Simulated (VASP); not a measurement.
# Ge48H18O in VASP: single point with PBE+D3(BJ)

Aim: the single point of Ge48H18O with PBE+D3(BJ).

Program: VASP 6.6.1. These are calculated values, not measurements. Logs are shortened: lines on timing, memory, paths and dates and some standing lists are left out, and cuts for length are marked.

## 1. Starting point

The cell holds a slab with vacuum, 67 atoms: a = 11.316 Å, b = 11.316 Å, c = 23.742 Å, α = 90.00°, β = 90.00°, γ = 90.00°.

The cell was built by a generator and needn't be a form met in nature.

## 2. Single point, PBE+D3(BJ)

INCAR reads:

```
SYSTEM = Ge48H18O
PREC = Accurate
ENCUT = 400
EDIFF = 1E-6
ISMEAR = 0
SIGMA = 0.05
LREAL = Auto
LASPH = .True.
NELM = 100
ALGO = Fast
ISIF = 2
LWAVE = .False.
LCHARG = .False.
GGA = PE
IVDW = 12
ISYM = 0
LUSENCCL = .False.
```

KPOINTS reads:

```
Automatic mesh
0
Gamma
  1 1 1
  0 0 0
```

POSCAR reads:

```
Ge48H18O
1.0
    8.0016203359      8.0016203359      0.0000000000
   -8.0016203359      8.0016203359      0.0000000000
    0.0000000000      0.0000000000     23.7419000000
Ge H O
48 18 1
Direct
    0.7005149941      0.2994850059      0.4246458792
    0.7994850059      0.7005149941      0.4246458792
    0.0494850059      0.9505149941      0.4385453565
    0.2994850059      0.2005149941      0.4246458792
    0.9505149941      0.5494850059      0.4524448338
    0.2005149941      0.7994850059      0.4385453565
    0.4505149941      0.0494850059      0.4524448338
    0.5494850059      0.4505149941      0.4524448338
    0.8750000000      0.3750000000      0.3831791053
    0.8750000000      0.8750000000      0.3831791053
    0.1250000000      0.1250000000      0.3831791053
    0.3750000000      0.3750000000      0.3831791053
    0.1250000000      0.6250000000      0.3831791053
    0.3750000000      0.8750000000      0.3831791053
    0.6250000000      0.1250000000      0.3831791053
    0.6250000000      0.6250000000      0.3831791053
    0.0000000000      0.2500000000      0.3236008913
    0.0000000000      0.7500000000      0.3236008913
    0.2500000000      0.0000000000      0.3236008913
    0.5000000000      0.2500000000      0.3236008913
    0.2500000000      0.5000000000      0.3236008913
    0.5000000000      0.7500000000      0.3236008913
    0.7500000000      0.0000000000      0.3236008913
    0.7500000000      0.5000000000      0.3236008913
    0.8750000000      0.1250000000      0.2640226772
    0.8750000000      0.6250000000      0.2640226772
    0.1250000000      0.8750000000      0.2640226772
    0.3750000000      0.1250000000      0.2640226772
    0.1250000000      0.3750000000      0.2640226772
    0.3750000000      0.6250000000      0.2640226772
    0.6250000000      0.8750000000      0.2640226772
    0.6250000000      0.3750000000      0.2640226772
    0.7500000000      0.2500000000      0.2044444632
    0.7500000000      0.7500000000      0.2044444632
    0.0000000000      0.0000000000      0.2044444632
    0.2500000000      0.2500000000      0.2044444632
    0.0000000000      0.5000000000      0.2044444632
    0.2500000000      0.7500000000      0.2044444632
    0.5000000000      0.0000000000      0.2044444632
    0.5000000000      0.5000000000      0.2044444632
    0.8750000000      0.3750000000      0.1448662491
    0.8750000000      0.8750000000      0.1448662491
    0.1250000000      0.1250000000      0.1448662491
    0.3750000000      0.3750000000      0.1448662491
    0.1250000000      0.6250000000      0.1448662491
    0.3750000000      0.8750000000      0.1448662491
    0.6250000000      0.1250000000      0.1448662491
    0.6250000000      0.6250000000      0.1448662491
    0.9510221023      0.2989778977      0.1052990704
    0.7989778977      0.4510221023      0.1052990704
    0.9510221023      0.7989778977      0.1052990704
    0.7989778977      0.9510221023      0.1052990704
    0.2010221023      0.0489778977      0.1052990704
    0.0489778977      0.2010221023      0.1052990704
    0.4510221023      0.2989778977      0.1052990704
    0.2989778977      0.4510221023      0.1052990704
    0.2010221023      0.5489778977      0.1052990704
    0.0489778977      0.7010221023      0.1052990704
    0.4510221023      0.7989778977      0.1052990704
    0.2989778977      0.9510221023      0.1052990704
    0.7010221023      0.0489778977      0.1052990704
    0.5489778977      0.2010221023      0.1052990704
    0.7010221023      0.5489778977      0.1052990704
    0.5489778977      0.7010221023      0.1052990704
    0.2042945417      0.8154596996      0.5364395856
    0.0165607112      0.9834392888      0.4981484437
    0.2410707479      0.7589292521      0.5119637288
```

Potentials or basis: VASP PAW PBE potentials, release 64 (Ge_d, H, O).

Command:

```bash
$ cat potpaw_PBE.64/Ge_d/POTCAR potpaw_PBE.64/H/POTCAR potpaw_PBE.64/O/POTCAR > POTCAR
$ mpirun -np 1 vasp_gam > vasp.out
```

OUTCAR:

```text
SYSTEM = Ge48H18O
   PREC = Accurate
   ENCUT = 400
   EDIFF = 1E-6
   ISMEAR = 0
   LREAL = Auto
   LASPH = .True.
   NELM = 100
   ISIF = 2
   GGA = PE
   IVDW = 12
   ISYM = 0
 IVDW          = 12

 ion  position               nearest neighbor table
   1  0.701  0.299  0.425-   9 2.37  15 2.37   8 2.51
   2  0.799  0.701  0.425-  10 2.37  16 2.37   5 2.51
   3  0.049  0.951  0.439-  66 1.51   6 2.42  11 2.52  10 2.52
   4  0.299  0.201  0.425-  11 2.37  12 2.37   7 2.51
   5  0.951  0.549  0.452-   2 2.51   9 2.71  13 2.71
   6  0.201  0.799  0.439-  67 1.86   3 2.42  14 2.52  13 2.52
   7  0.451  0.049  0.452-   4 2.51  14 2.71  15 2.71
   8  0.549  0.451  0.452-   1 2.51  12 2.71  16 2.71
   9  0.875  0.375  0.383-   1 2.37  17 2.45  24 2.45   5 2.71
  10  0.875  0.875  0.383-   2 2.37  18 2.45  23 2.45   3 2.52
  11  0.125  0.125  0.383-   4 2.37  17 2.45  19 2.45   3 2.52
  12  0.375  0.375  0.383-   4 2.37  20 2.45  21 2.45   8 2.71
  13  0.125  0.625  0.383-  18 2.45  21 2.45   6 2.52   5 2.71
  14  0.375  0.875  0.383-  19 2.45  22 2.45   6 2.52   7 2.71
[... 32 lines left out ...]
  47  0.625  0.125  0.145-  61 1.54  62 1.54  33 2.45  39 2.45
  48  0.625  0.625  0.145-  63 1.54  64 1.54  34 2.45  40 2.45
  49  0.951  0.299  0.105-  41 1.54
  50  0.799  0.451  0.105-  41 1.54
  51  0.951  0.799  0.105-  42 1.54
  52  0.799  0.951  0.105-  42 1.54
  53  0.201  0.049  0.105-  43 1.54
  54  0.049  0.201  0.105-  43 1.54
[... 10 lines left out ...]
  65  0.204  0.815  0.536-  67 0.96
  66  0.017  0.983  0.498-   3 1.51
  67  0.241  0.759  0.512-  65 0.96   6 1.86

IMPORTANT INFORMATION: All symmetrisations will be switched off!
NOSYMM: (Re-)initialisation of all symmetry stuff for point group C_1.

----------------------------------------------------------------------------------------

                                     Primitive cell

  volume of cell :    3040.1944

  direct lattice vectors                    reciprocal lattice vectors
     8.001620336  8.001620336  0.000000000     0.062487344  0.062487344 -0.000000000
    -8.001620336  8.001620336  0.000000000    -0.062487344  0.062487344  0.000000000
     0.000000000  0.000000000 23.741900000     0.000000000 -0.000000000  0.042119628

  length of vectors
    11.316000000 11.316000000 23.741900000     0.088370449  0.088370449  0.042119628

  position of ions in fractional coordinates (direct lattice)
     0.700514994  0.299485006  0.424645879
     0.799485006  0.700514994  0.424645879
     0.049485006  0.950514994  0.438545357
     0.299485006  0.200514994  0.424645879
     0.950514994  0.549485006  0.452444834
     0.200514994  0.799485006  0.438545357
[... 59 lines left out ...]
     0.016560711  0.983439289  0.498148444
     0.241070748  0.758929252  0.511963729

  ion indices of the primitive-cell ions
   primitive index   ion index
                 1           1
                 2           2
                 3           3
                 4           4
                 5           5
                 6           6
[... 59 lines left out ...]
                66          66
                67          67

----------------------------------------------------------------------------------------

 KPOINTS: Automatic mesh

Automatic generation of k-mesh.
 Grid dimensions read from file:
 generate k-points for:    1    1    1

 Generating k-lattice:

  Cartesian coordinates                     Fractional coordinates (reciprocal lattice)
     0.062487344  0.062487344 -0.000000000     1.000000000  0.000000000  0.000000000
    -0.062487344  0.062487344  0.000000000     0.000000000  1.000000000  0.000000000
     0.000000000 -0.000000000  0.042119628     0.000000000  0.000000000  1.000000000

  Length of vectors
     0.088370449  0.088370449  0.042119628

  Shift w.r.t. Gamma in fractional coordinates (k-lattice)
     0.000000000  0.000000000  0.000000000

 Subroutine IBZKPT returns following result:
 ===========================================

 Found      1 irreducible k-points:

 Following reciprocal coordinates:
            Coordinates               Weight
  0.000000  0.000000  0.000000      1.000000
   k-points           NKPTS =      1   k-points in BZ     NKDIM =      1   number of bands    NBANDS=    417
   number of dos      NEDOS =    301   number of ions     NIONS =     67
   total plane-waves  NPLWV = ******
   dimension x,y,z NGX =    80 NGY =   80 NGZ =  160
   dimension x,y,z NGXF=   160 NGYF=  160 NGZF=  320
   ions per type =              48  18   1
   NGX,Y,Z   is equivalent  to a cutoff of  11.75, 11.75, 11.20 a.u.
   NGXF,Y,Z  is equivalent  to a cutoff of  23.51, 23.51, 22.41 a.u.
 SYSTEM =  Ge48H18O
   PREC   = accura    normal or accurate (medium, high low for compatibility)
   ISTART =      0    job   : 0-new  1-cont  2-samecut
   ICHARG =      2    charge: 1-file 2-atom 10-const
   ISPIN  =      1    spin polarized calculation?
   LNONCOLLINEAR =      F non collinear calculations
   LSORBIT =      F    spin-orbit coupling
   LASPH  =      T    aspherical Exc in radial PAW
   ENCUT  =  400.0 eV  29.40 Ry    5.42 a.u.  18.45 18.45 38.72*2*pi/ulx,y,z
   NELM   =    100;   NELMIN=  2; NELMDL= -5     # of ELM steps
   EDIFF  = 0.1E-05   stopping-criterion for ELM
   LREAL  =      T    real-space projection
   EDIFFG = 0.1E-04   stopping-criterion for IOM
   NSW    =      0    number of steps for IOM
   IBRION =     -1    ionic relax: 0-MD 1-quasi-New 2-CG
   NFREE  =      0    steps in history (QN), initial steepest desc. (CG)
   ISIF   =      2    stress and relaxation
   ISYM   =      0    0-nonsym 1-usesym 2-fastsym
   POTIM  = 0.5000    time-step for ionic-motion
   TEBEG  =    0.0;   TEEND  =   0.0 temperature during run
   PSTRESS=    0.0 pullay stress
   NELECT =     696.0000    total number of electrons
   NUPDOWN=      -1.0000    fix difference up-down
   EMIN   =  10.00;   EMAX   =-10.00  energy-range for DOS
   EFERMI =   0.00;   METHOD = LEGACY
   ISMEAR =     0;   SIGMA  =   0.05  broadening in eV -4-tet -1-fermi 0-gaus
   EFERMI_NEDOS =   21; number of points for ismear=-14 and -15
   IALGO  =     68    algorithm
   IMIX   =      4    mixing-type and parameters
     AMIX     =   0.40;   BMIX     =  1.00
     AMIX_MAG =   1.60;   BMIX_MAG =  1.00
  volume/ion in A,a.u.               =      45.38       306.21
  Fermi-wavevector in a.u.,A,eV,Ry     =   1.001484  1.892531 13.646245  1.002971
  Thomas-Fermi vector in A             =   2.133909
   LORBIT       =      0    0 simple, 1 ext, 2 COOP (PROOUT), +10 PAW based schemes
   GGA     = PE    functional components
   LHFCALC =     F    Hartree Fock is set to
   AEXX    =    0.0000 exact exchange contribution
   IVDW    =    12    specifies the selected vdW correction
   LEPSILON=     F    determine dielectric tensor
   LRPA    =     F    only Hartree local field effects (RPA)
 non-spin polarized calculation
 RMM-DIIS sequential band-by-band and
 Gauss-broadening in eV      SIGMA  =   0.05
  energy-cutoff  :      400.00
  volume of cell :     3040.19
 maximum number of plane-waves:     27645
 NGX is ok and might be reduce to    80
   NGX = 37   NGY = 37   NGZ = 77

 number of electron     695.9999389 magnetization

 Free energy of the ion-electron system (eV)
  ---------------------------------------------------
  ext. energy  EPLUGINS =         0.00000000
  ---------------------------------------------------
  free energy    TOTEN  =      -270.04518522 eV

  energy without entropy =     -269.99705013  energy(sigma->0) =     -270.02111768

 E-fermi :  -1.1665     XC(G=0):  -4.4140

 val. band max:       -1.1864555961   @ k =   0.0000   0.0000   0.0000
 cond. band min:      -1.1465942263   @ k =   0.0000   0.0000   0.0000
 fundamental gap:      0.0398613698
 Fermi energy:        -1.1665241119

 k-point     1 :       0.0000    0.0000    0.0000
  band No.  band energies     occupation
      1     -25.9484      2.00000
      2     -25.8993      2.00000
      3     -25.8427      2.00000
      4     -25.8418      2.00000
      5     -25.8402      2.00000
      6     -25.8341      2.00000
[... 352 lines left out ...]
    359       0.7013      0.00000
    360       0.7382      0.00000
 [bands above 360 left out]

------------------------ aborting loop because EDIFF is reached ----------------------------------------

 Edisp (eV)  -11.71697

 E8    (eV) :    -5.2616

  FORCE on cell =-STRESS in cart. coord.  units (eV):
  Direction    XX          YY          ZZ          XY          YZ          ZX
  --------------------------------------------------------------------------------------
  -------------------------------------------------------------------------------------
  Total      23.81847     7.11594    -1.48514    -0.11916     0.03502     0.19357
  in kB      12.55229     3.75009    -0.78267    -0.06280     0.01845     0.10201
  external pressure =        5.17 kB  Pullay stress =        0.00 kB

 VOLUME and BASIS-vectors are now :
 -----------------------------------------------------------------------------
  energy-cutoff  :      400.00
  volume of cell :     3040.19
      direct lattice vectors                 reciprocal lattice vectors
     8.001620336  8.001620336  0.000000000     0.062487344  0.062487344 -0.000000000
    -8.001620336  8.001620336  0.000000000    -0.062487344  0.062487344  0.000000000
     0.000000000  0.000000000 23.741900000     0.000000000 -0.000000000  0.042119628

 POSITION                                       TOTAL-FORCE (eV/Angst)
 -----------------------------------------------------------------------------------
      3.20889      8.00162     10.08190        -0.110315      0.004255     -0.480830
      0.79192     12.00243     10.08190         0.224313     -0.125249     -0.330229
     -7.20970      8.00162     10.41190        -1.026802      0.007638     -1.023929
      0.79192      4.00081     10.08190         0.231653      0.126838     -0.327508
      3.20889     12.00243     10.74190         1.007348     -0.003052      0.156219
     -4.79273      8.00162     10.41190         1.502039     -0.009799     -0.046769
[... 59 lines left out ...]
     -7.73660      8.00162     11.82699        -0.245568      0.001239      0.688468
     -4.14371      8.00162     12.15499         0.270382     -0.148613     -1.143883
 -----------------------------------------------------------------------------------
    total drift:                                0.001783      0.000064      0.009840

  FREE ENERGIE OF THE ION-ELECTRON SYSTEM (eV)
  ---------------------------------------------------
  free  energy   TOTEN  =      -281.7621573406 eV

  energy  without entropy=     -281.7140222471  energy(sigma->0) =     -281.73808979
```

It took 5.2 min on 1 × NVIDIA H100 80GB with 1 thread of AMD EPYC 7R13 (Zen 3), shared host; peak memory 2.3 GiB.

Results:

| Quantity | Value |
| --- | --- |
| Free energy | -281.7622 eV |
| Largest force | 1.503 eV/Å |
| Band gap on the k mesh | 0.04 eV, direct |
| Dispersion energy per atom | -0.175 eV |

Forces in eV/Å, atoms in the order of the input:
```
Ge  -0.110  0.004 -0.481
Ge   0.224 -0.125 -0.330
Ge  -1.027  0.008 -1.024
Ge   0.232  0.127 -0.328
Ge   1.007 -0.003  0.156
Ge   1.502 -0.010 -0.047
Ge   0.997  0.003  0.147
Ge  -1.140  0.000 -0.020
Ge  -0.046  1.078  0.417
Ge  -0.042  0.740  0.332
Ge  -0.043 -0.747  0.333
Ge   0.079  0.922  0.564
Ge  -0.790 -0.451  0.682
Ge  -0.792  0.456  0.651
Ge  -0.050 -1.078  0.418
Ge   0.076 -0.920  0.563
Ge  -0.105 -0.134  0.273
Ge   0.397 -0.071 -0.487
Ge   0.403  0.077 -0.490
Ge   0.070  0.031 -0.505
Ge  -0.018  0.094  0.304
Ge  -0.025 -0.085  0.304
Ge  -0.103  0.134  0.271
Ge   0.070 -0.038 -0.504
Ge   0.052  0.001 -0.074
Ge   0.113  0.057 -0.097
Ge  -0.269  0.001 -0.195
Ge   0.109 -0.060 -0.099
Ge  -0.003  0.022 -0.007
Ge   0.025  0.001 -0.077
Ge   0.001 -0.025 -0.008
Ge  -0.240  0.002 -0.116
Ge  -0.058 -0.001 -0.203
Ge   0.113 -0.058 -0.199
Ge   0.127 -0.001 -0.145
Ge   0.116  0.063 -0.199
Ge  -0.124  0.003 -0.164
Ge  -0.073 -0.001 -0.208
Ge  -0.124 -0.002 -0.164
Ge   0.095 -0.001 -0.156
Ge   0.056 -0.006  0.022
Ge  -0.099  0.036  0.010
Ge  -0.100 -0.035  0.011
Ge  -0.093  0.004  0.016
Ge   0.082  0.021  0.018
Ge   0.082 -0.020  0.019
Ge   0.056  0.007  0.022
Ge  -0.090 -0.004  0.018
H   -0.063 -0.005  0.042
H    0.061 -0.006  0.052
H   -0.059 -0.026  0.046
H    0.070 -0.032  0.013
H   -0.059  0.027  0.047
H    0.070  0.031  0.013
H   -0.061 -0.013  0.045
H    0.079 -0.022  0.023
H   -0.074  0.012  0.032
H    0.060 -0.004  0.051
H   -0.075 -0.013  0.032
H    0.061  0.004  0.051
H   -0.063  0.005  0.041
H    0.060  0.006  0.052
H   -0.062  0.013  0.046
H    0.079  0.023  0.024
H   -0.571  0.136  0.620
H   -0.246  0.001  0.688
O    0.270 -0.149 -1.144
```

Caveat: the cutoff is under 1.25 times the usual one of these potentials, so pressure, stress and relaxed cells hold a basis-set (Pulay) error. A hybrid or GW would open this gap; PBE tends to underestimate it.
